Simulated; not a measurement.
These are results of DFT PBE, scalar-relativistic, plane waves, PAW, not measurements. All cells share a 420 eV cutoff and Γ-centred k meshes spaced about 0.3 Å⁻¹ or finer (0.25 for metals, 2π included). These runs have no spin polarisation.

All energies are static (0 K, no zero-point motion).

Two forms of RhBr2F were relaxed alike.

1.

```cif
data_structure
_symmetry_space_group_name_H-M 'Cmmm'
_symmetry_Int_Tables_number 65
_cell_length_a 4.0833
_cell_length_b 14.2648
_cell_length_c 3.6605
_cell_angle_alpha 90.000
_cell_angle_beta 90.000
_cell_angle_gamma 90.000
_cell_volume 213.21
loop_
_atom_site_label
_atom_site_type_symbol
_atom_site_symmetry_multiplicity
_atom_site_Wyckoff_symbol
_atom_site_fract_x
_atom_site_fract_y
_atom_site_fract_z
_atom_site_occupancy
Rh1 Rh 2 a 0.00000 0.00000 0.00000 1
Br1 Br 4 j 0.50000 0.38174 0.50000 1
F1 F 2 b 0.50000 0.00000 0.00000 1
```

2.

```cif
data_structure
_symmetry_space_group_name_H-M 'R-3m:H'
_symmetry_Int_Tables_number 166
_cell_length_a 3.7061
_cell_length_b 3.7061
_cell_length_c 18.3134
_cell_angle_alpha 90.000
_cell_angle_beta 90.000
_cell_angle_gamma 120.000
_cell_volume 217.84
loop_
_atom_site_label
_atom_site_type_symbol
_atom_site_symmetry_multiplicity
_atom_site_Wyckoff_symbol
_atom_site_fract_x
_atom_site_fract_y
_atom_site_fract_z
_atom_site_occupancy
Rh1 Rh 3 a 0.00000 0.00000 0.00000 1
Br1 Br 6 c 0.00000 0.00000 0.73976 1
F1 F 3 b 0.66667 0.33333 0.83333 1
```

**Question.** Which would you expect to be lower, and how large is the difference?

**Answer.** Cell 1 is lower, by 203 meV/atom. Cell 1 has space group Cmmm (No. 65), 26.7 Å³/atom and no gap on its mesh; cell 2 has space group R-3m (No. 166), 18.2 Å³/atom and a gap of 0.97 eV. In cell 1, Rh has 2 F at 2.04 Å and 4 Br at 2.49 Å; Br has 2 Rh at 2.49 Å; around F lie 2 Rh at 2.04 Å. In cell 2, Rh has 6 Br at 2.52 Å; around Br lie 3 Rh at 2.52 Å and 3 F at 2.74 Å; F has 6 Br at 2.74 Å (long contacts). Both come from trial cells of a structure search, whose lowest cell (P-1, 26.1 Å³/atom) lies 19 meV/atom below the lower of the two.

No dispersion correction is applied, so the spacing and binding between layers, chains or molecules are poorly described (Cmmm), and this can change margins and order among such cells. Kohn–Sham gaps at this level usually fall short of measured ones. Trial moments fell under 0.15 μB along the way in R-3m; another start might hold them. Cell 1 has imaginary phonons (to 149i cm⁻¹), so it is a saddle point at this level. Other cells relaxed within their symmetry can be saddle points. Some types were kept out of the candidates beforehand, so the set may lack a known form.

Wall times, where recorded: PBE cell relaxation (4 runs, 4 to 8 atoms), 27 s to 5.1 min each on 1 to 4 threads; PBE phonon run, 23 min on 3 threads. They ran on Arm Neoverse V1. Launch command of the longest: `dft run input.yaml --threads 3 --pin off --max-ram 7680MiB --backend cpu --events-out ev --progress --plain --runs-dir out`. Each time covers all that its run computed. The hosts were shared with other jobs. The program was a development build.
